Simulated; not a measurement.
These are results of DFT PBE, scalar-relativistic, plane waves, PAW, and for the lanthanide a 4f-in-core norm-conserving potential, not measurements. All cells share a 690 eV cutoff and Γ-centred k meshes spaced at most about 0.3 Å⁻¹ (about 0.25 or finer for metals, 2π included). No spin polarisation.

Each guess is relaxed in cell and atoms at zero pressure, on a coarse mesh first where it starts far from rest and then on a converged one. The steps can't lower the symmetry of the start, but it can rise. Energies are static (0 K, no zero-point motion).

Two unrelaxed guesses for Sm3BRh:

Guess 1.

Space group P-6m2 (No. 187). a = 4.202 Å, b = 4.202 Å, c = 7.645 Å, α = 90.00°, β = 90.00°, γ = 120.00°
```csv
atom,site,symmetry,x,y,z
Sm,1a,-6m2,0.0000,0.0000,0.0000
Sm,2i,3m.,0.6667,0.3333,0.3193
B,1e,-6m2,0.6667,0.3333,0.0000
Rh,1d,-6m2,0.3333,0.6667,0.5000
```

Guess 2.

Space group Pm-3m (No. 221). a = 4.614 Å, b = 4.614 Å, c = 4.614 Å, α = 90.00°, β = 90.00°, γ = 90.00°
```
atom  site  symmetry       x       y       z
  Sm    3d    4/mm.m  0.5000  0.0000  0.0000
   B    1b      m-3m  0.5000  0.5000  0.5000
  Rh    1a      m-3m  0.0000  0.0000  0.0000
```

**Question.** Which guess leads to the lower structure, and by how much?

**Answer.** Guess 1 ends lower, by 0.49 eV/atom. Guess 1: P-6m2 at 23.4 Å³/atom → P-6m2 at 27.0 Å³/atom; Guess 2: Pm-3m at 19.6 Å³/atom → Pm-3m (antiperovskite type) at 29.9 Å³/atom. Counting Rh or Sm atoms around B (for each partner element, those within 1.25 times its shortest distance or 1.15 times the sum of covalent radii, where it is the nearest in units of that sum or under 1.3; a plus sign parts groups by distance over the sum of covalent radii; the shortest distance is added where it exceeds 1.18 times the sum of covalent radii), the end of guess 1 has B 3+2 and the end of guess 2 has B 12 from 3.8 Å. End of guess 1. Conventional cell: a = 4.203 Å, c = 8.827 Å. Around Sm on a site of symmetry -6m2 lie 3 B at 2.43 Å, 6 Sm at 3.68 Å and 6 Sm at 4.20 Å; B has 3 Sm at 2.43 Å and 2 Sm at 2.77 Å; Rh is surrounded by 6 Sm at 2.93 Å; 1 more site not described. End of guess 2. Conventional cell: a = 5.305 Å. Sm has 2 Rh at 2.65 Å, 4 B at 3.75 Å and 8 Sm at 3.75 Å; B is surrounded by 12 Sm at 3.75 Å; around Rh lie 6 Sm at 2.65 Å.

Ends held by symmetry can be saddle points. Even the lowest of the cells shown lies +0.10 eV/atom against the elements. Some structure types and database cells were kept out of the candidates from the start, so a known form may be missing.

The lanthanide is trivalent by construction, without f bands, f moments or other valences. The reference runs of the other elements, and any phases without the lanthanide, used 420 eV, which shifts energies against them by under 10 meV/atom. The lanthanide's reference is the lowest of its hcp, dhcp and fcc cells.
